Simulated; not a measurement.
A simulated pattern of a form of Tl2Se. Kinematic powder pattern with Cu Kα radiation (1.5418 Å), neutral-atom form factors and the Lorentz–polarisation factor, no thermal motion; peaks from 8° to 90° over 1 % of the strongest.

```
2θ (°)  d (Å)  I (%)
 23.85  3.731     15
 24.79  3.591    100
 26.89  3.316     24
 27.43  3.252     18
 31.37  2.851     91
 36.24  2.478     54
 40.82  2.211    5.2
 41.78  2.162     11
 41.94  2.154     57
 48.82  1.865    2.4
 49.33  1.847     16
 50.53  1.806     27
 50.85  1.796    3.2
 53.30  1.719     21
 54.30  1.690     26
 55.42  1.658    6.4
 56.61  1.626     15
 59.96  1.543     10
 60.69  1.526    3.6
 61.17  1.515    1.4
 66.28  1.410    2.0
 66.70  1.402     13
 67.96  1.379    2.7
 70.03  1.343     19
 70.89  1.329     12
 71.86  1.314     18
 72.89  1.298     14
 76.17  1.250    3.7
 76.51  1.245    3.7
 76.62  1.244    9.9
 82.91  1.164    6.7
 84.43  1.147    8.2
 85.92  1.131     15
 86.09  1.129    2.2
```

The cell is a computed one, relaxed with DFT PBE, scalar-relativistic, plane waves, PAW, from a structure search; it needn't be the ground state.

**Question.** Give the space group, the cell and the sites.

**Answer.** Space group P6_3/mmc (No. 194), hexagonal, a = 4.308 Å, c = 13.264 Å. Tl is surrounded by 3 Se at 3.07 Å; Se has 6 Tl at 3.07 Å.

```cif
data_structure
_symmetry_space_group_name_H-M 'P6_3/mmc'
_symmetry_Int_Tables_number 194
_cell_length_a 4.3081
_cell_length_b 4.3081
_cell_length_c 13.2641
_cell_angle_alpha 90.000
_cell_angle_beta 90.000
_cell_angle_gamma 120.000
_cell_volume 213.19
loop_
_atom_site_label
_atom_site_type_symbol
_atom_site_symmetry_multiplicity
_atom_site_Wyckoff_symbol
_atom_site_fract_x
_atom_site_fract_y
_atom_site_fract_z
_atom_site_occupancy
Tl1 Tl 4 f 0.33333 0.66667 0.38616 1
Se1 Se 2 b 0.00000 0.00000 0.25000 1
```

This is the computed cell; others can give like lines.

No dispersion correction is applied, so the spacing and binding between layers, chains or molecules are poorly described. These runs have no spin–orbit coupling, which can matter for Tl.

Cost: one of the runs behind this, the PBE cell relaxation (6 atoms in its input), took 72 s of wall time on one thread of Arm Neoverse V1, with a peak memory of 0.71 GiB. Launch command: `dft run input.yaml --threads 1 --pin off --max-ram 2560MiB --backend cpu --events-out ev --progress --plain --runs-dir out`. The host was shared with other jobs. The program was a development build.
